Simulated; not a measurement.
# What a trial cell of InF3 relaxes into

Level of theory: DFT PBE, scalar-relativistic, plane waves, PAW. Cutoff 420 eV, Γ-centred k mesh, Gaussian smearing, no spin polarisation in the final step.

The start puts InF3 on the A15 structure type (Pm-3n, No. 223), with In in place of Si, F in place of Cr, at a guessed volume.

```yaml
crystal:
  lattice:
    - [5.19663, 0.00000, 0.00000]
    - [0.00000, 5.19663, 0.00000]
    - [0.00000, 0.00000, 5.19663]
  atoms:
    - { symbol: In, position: [0.00000, 0.00000, 0.00000] }
    - { symbol: In, position: [0.50000, 0.50000, 0.50000] }
    - { symbol: F, position: [0.00000, 0.50000, 0.25000] }
    - { symbol: F, position: [0.00000, 0.50000, 0.75000] }
    - { symbol: F, position: [0.25000, 0.00000, 0.50000] }
    - { symbol: F, position: [0.75000, 0.00000, 0.50000] }
    - { symbol: F, position: [0.50000, 0.75000, 0.00000] }
    - { symbol: F, position: [0.50000, 0.25000, 0.00000] }
```

Cell and atoms relax at zero pressure; the relaxation can't lower the symmetry of the start. After a coarse first stage the cell is made exact in the group found at 0.06 Å.

The zero of energy is the elements' standard structures at the same level (F₂ as a molecule); no fitted shifts are applied.

(1) Describe the relaxed structure.

(2) What are its volume, energy, density and gap?

Results:

(1) It keeps Pm-3n (No. 223). The result has the A15 structure. Conventional cell: a = 4.375 Å. In is coordinated by 12 F at 2.45 Å; around F lie 2 F at 2.19 Å, 4 In at 2.45 Å and 8 F at 2.68 Å.

```cif
data_structure
_symmetry_space_group_name_H-M 'Pm-3n'
_symmetry_Int_Tables_number 223
_cell_length_a 4.3747
_cell_length_b 4.3747
_cell_length_c 4.3747
_cell_angle_alpha 90.000
_cell_angle_beta 90.000
_cell_angle_gamma 90.000
_cell_volume 83.72
loop_
_atom_site_label
_atom_site_type_symbol
_atom_site_symmetry_multiplicity
_atom_site_Wyckoff_symbol
_atom_site_fract_x
_atom_site_fract_y
_atom_site_fract_z
_atom_site_occupancy
In1 In 2 a 0.00000 0.00000 0.00000 1
F1 F 6 c 0.00000 0.50000 0.25000 1
```

(2) The volume per atom is 10.47 Å³ and the density is 6.82 g/cm³. The energy over the elements is -1.92 eV/atom and the gap on the 8×8×8 mesh is 0 eV (a metal).

The final run used a 8×8×8 mesh on its 8-atom cell and 0.10 eV smearing. The k mesh leaves about 4 meV/atom of noise in metals. A structure relaxed within its symmetry needn't be a true minimum. The steps took of the order of 60 core-seconds in all.

Cost: 3 runs of about 0.93 core-minutes in all, on Arm Neoverse V1 (shared hosts).